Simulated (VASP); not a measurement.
# In2SbAs (R3m) in VASP: notebook

The runs below take In2SbAs through relaxation of cell and atoms, with PBEsol, r2SCAN.

All numbers are computed with VASP 6.6.1; they aren't measurements. Logs are shortened: lines on timing, memory, paths and dates and some standing lists are left out, and cuts for length are marked.

## (1) The crystal as given

The structure is trigonal, space group R3m (No. 160). The conventional cell has a = 4.504 Å, b = 4.504 Å, c = 22.067 Å, α = 90.00°, β = 90.00°, γ = 120.00°. Around In (site symmetry 3m) lie 3 As at 2.76 Å and 1 Sb at 2.76 Å. In (site symmetry 3m) has 3 Sb at 2.76 Å and 1 As at 2.76 Å as nearest neighbours. Sb (site symmetry 3m) has 4 In at 2.76 Å as nearest neighbours. As (site symmetry 3m) is surrounded by 4 In at 2.76 Å.

The cell comes from a database or a generator and needn't be the stable form of this composition.

## (2) Relaxation of cell and atoms, PBEsol

INCAR reads:

```
PREC     = Accurate       # precision mode
ENCUT    = 600            # plane-wave cutoff, eV
EDIFF    = 1E-6           # SCF threshold, eV
ISMEAR   = 0              # smearing method
SIGMA    = 0.02           # smearing width, eV
LREAL    = False          # projectors in reciprocal space
LASPH    = True           # aspherical terms in the spheres
NELM     = 80             # most SCF steps
ALGO     = Normal         # electronic algorithm
ISIF     = 3              # what is computed and relaxed
LWAVE    = False          # write WAVECAR
LCHARG   = False          # write CHGCAR
GGA      = PS             # functional
IBRION   = 2              # ionic algorithm
NSW      = 40             # ionic steps
EDIFFG   = -0.01          # ionic threshold
```

KPOINTS reads:

```
Automatic mesh
0
Gamma
  3 3 3
```

POSCAR reads:

```
In2SbAs
1.0
    0.0000000000     -3.1850861800     -3.1850861800
   -3.1850861800      0.0000000000     -3.1850861800
    3.1850861800      3.1850861800     -6.3701723700
In Sb As
2 1 1
Direct
    0.6250000000      0.6250000000      0.1250000000
    0.1250000000      0.1250000000      0.6250000000
    0.5000000000      0.5000000000      0.5000000000
    0.0000000000      0.0000000000      0.0000000000
```

Potentials or basis: VASP PAW PBE potentials, release 64 (In_d, Sb, As).

Command:

```
$ cat potpaw_PBE.64/In_d/POTCAR potpaw_PBE.64/Sb/POTCAR potpaw_PBE.64/As/POTCAR > POTCAR
$ mpirun -np 1 vasp_std > vasp.out
```

OUTCAR:

```text
PREC = Accurate
   ENCUT = 600
   EDIFF = 1E-6
   ISMEAR = 0
   LREAL = False
   LASPH = True
   NELM = 80
   ISIF = 3
   GGA = PS
   IBRION = 2
   NSW = 40
   EDIFFG = -0.01

 ion  position               nearest neighbor table
   1  0.625  0.625  0.125-   4 2.76   4 2.76   4 2.76   3 2.76
   2  0.125  0.125  0.625-   3 2.76   3 2.76   3 2.76   4 2.76
   3  0.500  0.500  0.500-   2 2.76   2 2.76   2 2.76   1 2.76
   4  0.000  0.000  0.000-   1 2.76   1 2.76   1 2.76   2 2.76

  LATTYP: Found a trigonal (rhomboedric) cell.
 ALAT       =     7.8018359319
 COS(alpha) =     0.8333333335

  Lattice vectors:

 A1 = (   3.1850861800,   6.3701723600,  -3.1850861900)
 A2 = (   6.3701723600,   3.1850861800,  -3.1850861900)
 A3 = (   3.1850861800,   3.1850861800,  -6.3701723700)

Analysis of symmetry for initial positions (statically):
=====================================================================
 Subroutine PRICEL returns:
 Original cell was already a primitive cell.

 Routine SETGRP: Setting up the symmetry group for a
 trigonal (rhombohedral) supercell.

 Subroutine GETGRP returns: Found  6 space group operations
 (whereof  6 operations were pure point group operations)
 out of a pool of 12 trial point group operations.

The static configuration has the point symmetry C_3v.

Analysis of symmetry for dynamics (positions and initial velocities):
=====================================================================
 Subroutine PRICEL returns:
 Original cell was already a primitive cell.

 Routine SETGRP: Setting up the symmetry group for a
 trigonal (rhombohedral) supercell.

 Subroutine GETGRP returns: Found  6 space group operations
 (whereof  6 operations were pure point group operations)
 out of a pool of 12 trial point group operations.

The dynamic configuration has the point symmetry C_3v.

 Subroutine INISYM returns: Found  6 space group operations
 (whereof  6 operations are pure point group operations),
 and found     1 'primitive' translations

----------------------------------------------------------------------------------------

                                     Primitive cell

  volume of cell :     129.2479

  direct lattice vectors                    reciprocal lattice vectors
     0.000000000 -3.185086180 -3.185086180     0.078490812 -0.235472436 -0.078490812
    -3.185086180  0.000000000 -3.185086180    -0.235472436  0.078490812 -0.078490812
[... 75 lines left out ...]
   NFREE  =      1    steps in history (QN), initial steepest desc. (CG)
   ISIF   =      3    stress and relaxation
   ISYM   =      2    0-nonsym 1-usesym 2-fastsym
   POTIM  = 0.5000    time-step for ionic-motion
   TEBEG  =    0.0;   TEEND  =   0.0 temperature during run
   PSTRESS=    0.0 pullay stress
   NELECT =      36.0000    total number of electrons
   NUPDOWN=      -1.0000    fix difference up-down
   EMIN   =  10.00;   EMAX   =-10.00  energy-range for DOS
   EFERMI =   0.00;   METHOD = LEGACY
   ISMEAR =     0;   SIGMA  =   0.02  broadening in eV -4-tet -1-fermi 0-gaus
   EFERMI_NEDOS =   21; number of points for ismear=-14 and -15
   IALGO  =     38    algorithm
   IMIX   =      4    mixing-type and parameters
     AMIX     =   0.40;   BMIX     =  1.00
     AMIX_MAG =   1.60;   BMIX_MAG =  1.00
  volume/ion in A,a.u.               =      32.31       218.05
  Fermi-wavevector in a.u.,A,eV,Ry     =   1.069140  2.020381 15.552273  1.143060
  Thomas-Fermi vector in A             =   2.204810
   LORBIT       =      0    0 simple, 1 ext, 2 COOP (PROOUT), +10 PAW based schemes
   GGA     = PS    functional components
   LHFCALC =     F    Hartree Fock is set to
   AEXX    =    0.0000 exact exchange contribution
   IVDW    =     0    specifies the selected vdW correction
   LEPSILON=     F    determine dielectric tensor
   LRPA    =     F    only Hartree local field effects (RPA)
 conjugate gradient relaxation of ions
 non-spin polarized calculation
 Gauss-broadening in eV      SIGMA  =   0.02
  energy-cutoff  :      600.00
  volume of cell :      129.25
 maximum number of plane-waves:      4341
   NGX = 17   NGY = 17   NGZ = 31

--------------------------------------- Ionic step        1  -------------------------------------------

 number of electron      36.0000006 magnetization

 Free energy of the ion-electron system (eV)
  ---------------------------------------------------
  ext. energy  EPLUGINS =         0.00000000
  ---------------------------------------------------
  free energy    TOTEN  =       -15.52219094 eV

  energy without entropy =      -15.52126627  energy(sigma->0) =      -15.52172860

------------------------ aborting loop because EDIFF is reached ----------------------------------------

  FORCE on cell =-STRESS in cart. coord.  units (eV):
  Direction    XX          YY          ZZ          XY          YZ          ZX
  --------------------------------------------------------------------------------------
  -------------------------------------------------------------------------------------
  Total       -0.2164213     -0.2164213     -0.2164214     -0.5010610      0.5010610      0.5010610
  in kB       -2.6827928     -2.6827928     -2.6827928     -6.2112306      6.2112306      6.2112306
  external PRESSURE =      -2.6827928 kB  Pullay stress =       0.0000000 kB
[... 95 lines left out ...]
  FREE ENERGIE OF THE ION-ELECTRON SYSTEM (eV)
  ---------------------------------------------------
  free  energy   TOTEN  =       -15.6238168649 eV

  energy  without entropy=      -15.6229809017  energy(sigma->0) =      -15.62339888

[... ionic steps 4 to 8 ...]

--------------------------------------- Ionic step        9  -------------------------------------------

 number of electron      35.9999999 magnetization

------------------------ aborting loop because EDIFF is reached ----------------------------------------
[... 71 lines left out ...]
--------------------------------------- Ionic step       11  -------------------------------------------

 number of electron      35.9999999 magnetization

 Free energy of the ion-electron system (eV)
  ---------------------------------------------------
  ext. energy  EPLUGINS =         0.00000000
  ---------------------------------------------------
  free energy    TOTEN  =       -15.64599642 eV

  energy without entropy =      -15.64515905  energy(sigma->0) =      -15.64557774

 E-fermi :   4.5024     XC(G=0):  -8.8936

 val. band max:        4.5024164010   @ k =   0.0000   0.0000   0.0000
 cond. band min:       4.5793526688   @ k =   0.0000   0.0000   0.3333
 fundamental gap:      0.0769362678
 Fermi energy:         4.5024235178

 k-point     1 :       0.0000    0.0000    0.0000
  band No.  band energies     occupation
      1     -10.1349      2.00000
      2     -10.0467      2.00000
      3     -10.0467      2.00000
      4     -10.0095      2.00000
      5      -9.9871      2.00000
      6      -9.9871      2.00000
[... 170 lines left out ...]
  FREE ENERGIE OF THE ION-ELECTRON SYSTEM (eV)
  ---------------------------------------------------
  free  energy   TOTEN  =       -15.6459964206 eV

  energy  without entropy=      -15.6451590501  energy(sigma->0) =      -15.64557774

 reached required accuracy - stopping structural energy minimisation
```

CONTCAR:

```text
In2SbAs
   1.00000000000000
    -0.0000000000527451   -3.1969553719013919   -3.1969553717959025
    -3.1969553719013919   -0.0000000000527451   -3.1969553717959025
     3.0904562884298628    3.0904562884298628   -6.2874116701049667
  In              Sb              As
     2     1     1
Direct
     0.6307438326559544    0.6307438326559544    0.1077685020322486
     0.1200983474347199    0.1200983474347199    0.6397049576957142
     0.5003141271671484    0.5003141271671484    0.4990576184985505
     0.9988436927421773    0.9988436927421773    0.0034689217734864

  0.00000000E+00  0.00000000E+00  0.00000000E+00
  0.00000000E+00  0.00000000E+00  0.00000000E+00
  0.00000000E+00  0.00000000E+00  0.00000000E+00
  0.00000000E+00  0.00000000E+00  0.00000000E+00
```

Wall time 3.1 min (1 thread of Intel Xeon Platinum 8259CL at 2.50GHz (Skylake/Cascade Lake), shared host); peak memory 0.29 GiB.

What came out:

- Free energy: -15.6460 eV
- Relaxed volume: 31.86 Å³/atom
- Relaxed cell: a = 4.521 Å, b = 4.521 Å, c = 7.657 Å, α = 72.83°, β = 72.83°, γ = 60.00°
- Space group after relaxing (to 0.05 Å): R3m (No. 160)
- Energy gained by relaxing: 31.0 meV/atom
- Ionic steps: 11
- Pressure after relaxing: 0.0 GPa
- Largest force after relaxing: 0.006 eV/Å
- Band gap on the k mesh: none (metal or under the smearing width)

Forces in eV/Å, atoms in the order of the input:
```
In  -0.003 -0.003  0.003
In   0.002  0.002 -0.002
Sb   0.000  0.000  0.000
As   0.001  0.001 -0.001
```

Step by step:
| step | energy change (eV) | largest force (eV/Å) | pressure (GPa) | volume (Å³) |
| --- | --- | --- | --- | --- |
| 1 | 0.0000 | 0.9915 | -0.27 | 129.25 |
| 2 | -0.0796 | 0.6686 | -0.10 | 128.22 |
| 3 | -0.1016 | 0.5011 | 0.23 | 127.32 |
| 4 | -0.1208 | 0.1754 | -0.09 | 127.81 |
| 5 | -0.1211 | 0.1613 | -0.08 | 127.76 |
| 6 | -0.1231 | 0.0823 | 0.00 | 127.46 |
| 7 | -0.1236 | 0.0466 | 0.09 | 127.14 |
| 8 | -0.1236 | 0.0369 | 0.07 | 127.21 |
| 9 | -0.1237 | 0.0227 | -0.05 | 127.52 |
| 10 | -0.1238 | 0.0166 | 0.00 | 127.41 |
| 11 | -0.1238 | 0.0057 | -0.01 | 127.43 |

Final structure:
```cif
data_structure
_symmetry_space_group_name_H-M 'P 1'
_symmetry_Int_Tables_number 1
_cell_length_a 4.5212
_cell_length_b 4.5212
_cell_length_c 7.6572
_cell_angle_alpha 72.829
_cell_angle_beta 72.829
_cell_angle_gamma 60.000
_cell_volume 127.43
loop_
_atom_site_label
_atom_site_type_symbol
_atom_site_fract_x
_atom_site_fract_y
_atom_site_fract_z
_atom_site_occupancy
In1 In 0.63074 0.63074 0.10777 1
In2 In 0.12010 0.12010 0.63970 1
Sb1 Sb 0.50031 0.50031 0.49906 1
As1 As 0.99884 0.99884 0.00347 1
```

Caveat: the k mesh is coarse (spacing up to 0.55 Å⁻¹), so the values aren't converged; the PAW data sets were made with another functional, which shifts forces and pressure a little.

## (3) Relaxation of cell and atoms, r2SCAN

INCAR: that of step 2 with these lines changed.

```diff
@@ -7,3 +7,3 @@
 LASPH    = True           # aspherical terms in the spheres
-NELM     = 80             # most SCF steps
+NELM     = 60             # most SCF steps
 ALGO     = Normal         # electronic algorithm
@@ -12,5 +12,6 @@
 LCHARG   = False          # write CHGCAR
-GGA      = PS             # functional
+METAGGA  = R2SCAN         # meta-GGA
+LMIXTAU  = True         
 IBRION   = 2              # ionic algorithm
-NSW      = 40             # ionic steps
+NSW      = 60             # ionic steps
 EDIFFG   = -0.01          # ionic threshold
```

KPOINTS reads:

```
regular mesh
0
Gamma
  9 9 9
```

POSCAR is that of step 2.

Potentials or basis: VASP PAW PBE potentials, release 64 (In_d, Sb, As).

Command:

```
$ cat potpaw_PBE.64/In_d/POTCAR potpaw_PBE.64/Sb/POTCAR potpaw_PBE.64/As/POTCAR > POTCAR
$ mpirun -np 1 vasp_std > vasp.out
```

Run time: 1.9 h. Hardware: 1 thread of Intel Xeon Platinum 8375C at 2.90GHz (Ice Lake), shared host; peak memory 0.57 GiB.

It converged, with:

- Free energy: -86.7145 eV
- Relaxed volume: 31.85 Å³/atom
- Relaxed cell: a = 4.482 Å, b = 4.482 Å, c = 7.766 Å, α = 73.23°, β = 73.23°, γ = 60.00°
- Space group after relaxing (to 0.05 Å): R3m (No. 160)
- Energy gained by relaxing: 25.4 meV/atom
- Ionic steps: 10
- Pressure after relaxing: 0.0 GPa
- Largest force after relaxing: 0.005 eV/Å
- Band gap on the k mesh: none (metal or under the smearing width)

Forces on the atoms (eV/Å):
```
In   0.001  0.001 -0.001
In   0.000  0.000  0.000
Sb   0.002  0.002 -0.002
As  -0.003 -0.003  0.003
```

The path:
| step | energy change (eV) | largest force (eV/Å) | pressure (GPa) | volume (Å³) |
| --- | --- | --- | --- | --- |
| 1 | 0.0000 | 0.9538 | -0.37 | 129.25 |
| 2 | -0.0691 | 0.5690 | -0.02 | 127.85 |
| 3 | -0.0954 | 0.2179 | 0.51 | 126.31 |
| 4 | -0.0994 | 0.0894 | -0.35 | 128.35 |
| 5 | -0.0998 | 0.1183 | -0.16 | 127.88 |
| 6 | -0.1012 | 0.0482 | -0.03 | 127.52 |
| 7 | -0.1014 | 0.0161 | 0.01 | 127.37 |
| 8 | -0.1014 | 0.0132 | 0.01 | 127.35 |
| 9 | -0.1014 | 0.0133 | 0.01 | 127.34 |
| 10 | -0.1014 | 0.0048 | 0.00 | 127.38 |

Final structure:
```
In Sb As
1.0
     0.00000   -3.16914   -3.16914
    -3.16914    0.00000   -3.16914
     3.17125    3.17125   -6.34040
In Sb As
2 1 1
Cartesian
  -1.6434 -1.6434 -4.6949
  1.6476 1.6476 -4.8167
  -0.0058 -0.0058 -6.3324
  -3.1648 -3.1648 -6.3426
```

Levels at points of the mesh, in eV from the Fermi level:
| k point | band 14 | band 15 | band 16 | band 17 | band 18 | band 19 | band 20 | band 21 | band 22 |
| --- | --- | --- | --- | --- | --- | --- | --- | --- | --- |
| (0.00, 0.00, 0.00) | -1.34 | -1.34 | -0.58 | -0.23 | 0.00 | 0.00 | 1.23 | 3.50 | 3.50 |

Caveat: the PAW data sets were made with another functional, which shifts forces and pressure a little. Spin-orbit coupling is left out, which matters for the levels of Sb.
